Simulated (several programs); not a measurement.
**What each method gives for TiO2 (1T monolayer)**

TiO2 (1T monolayer), relaxed with r2SCAN in the unnamed code, was computed with several methods. The sheet's in-plane cell has a = 2.973 Å, b = 2.973 Å (γ = 120.0°), and its outermost atoms lie 1.91 Å apart along the normal. Ti has 6 O at 1.96 Å and 6 Ti at 2.97 Å; O has 3 Ti at 1.96 Å. The calculation is spin-unpolarised, and the structure need not be a phase that has been made.

```xyz
3
Lattice="2.9726 0.0000 0.0000 -1.4863 2.5743 0.0000 0.0000 0.0000 28.9589" Properties=species:S:1:pos:R:3 pbc="T T F"
Ti    0.0000    0.0000    9.0000
O     0.0000    1.7162    9.9551
O     1.4863    0.8581    8.0449
```
The sheet repeats along a and b alone.

Gaps and times are for a single point on this cell. Times are rough, from shared hosts (AMD EPYC 7R13 Processor; Arm Neoverse V1; NVIDIA H100 80GB HBM3). PM6 (MOPAC), PM7 (MOPAC), GFN1-xTB (tblite), GFN2-xTB (tblite) treat a cluster of cells at its zone centre, which samples few k points: where these miss a band edge, the gap comes out too large for that reason alone. Gaps from k meshes are read at a limited set of points (mesh, symmetry points, PBE's band edges), so each method's own least gap may be somewhat smaller. xTB and the PM methods were fitted mostly to molecules, and can miss a solid's gap by electronvolts. Minimal bases can be far off for gaps. Times of the plane-wave ladder aren't listed, since it ran on unlike processors and cards. GLLB-SC's gap includes the derivative discontinuity. d marks a direct gap, i an indirect one (no mark: not told apart).

| method | kind | gap (eV) | atoms computed | processor time |
| --- | --- | --- | --- | --- |
| GFN1-xTB (tblite) | tight binding | 2.29 | cluster | – |
| GFN2-xTB (tblite) | tight binding | 2.60 | cluster | – |
| light PBE (260 eV and a coarse mesh) | light plane-wave | 2.77 i | 3 | 1.9 s |
| PM6 (MOPAC) | semi-empirical | 9.87 | cluster | – |
| LDA | semilocal | 2.69 i | 3 | – |
| PM7 (MOPAC) | semi-empirical | 7.86 | cluster | – |
| PBE | semilocal | 2.76 i | 3 | – |
| PBE/single zeta (GPAW) | small basis | 2.29 i | 3 | – |
| r2SCAN | semilocal | 3.14 i | 3 | – |
| PBE0 | hybrid | 5.11 i | 3 | – |
| HSE06 | hybrid | 4.35 i | 3 | – |
| r2SCANh | hybrid | 4.02 i | 3 | – |
| r2SCAN0 | hybrid | 5.42 i | 3 | – |
| GLLB-SC (GPAW) | model potential | 4.84 | 3 | – |

Against HSE06 (4.35 eV) and with closed or daggered gaps left aside, the nearest gap at the points sampled is that of r2SCANh (-0.33 eV) and the farthest that of PM6 (MOPAC) (+5.52 eV). HSE06 is only a yardstick of convenience: for gaps this wide it usually falls short of measured ones, so a larger value can be the better one.
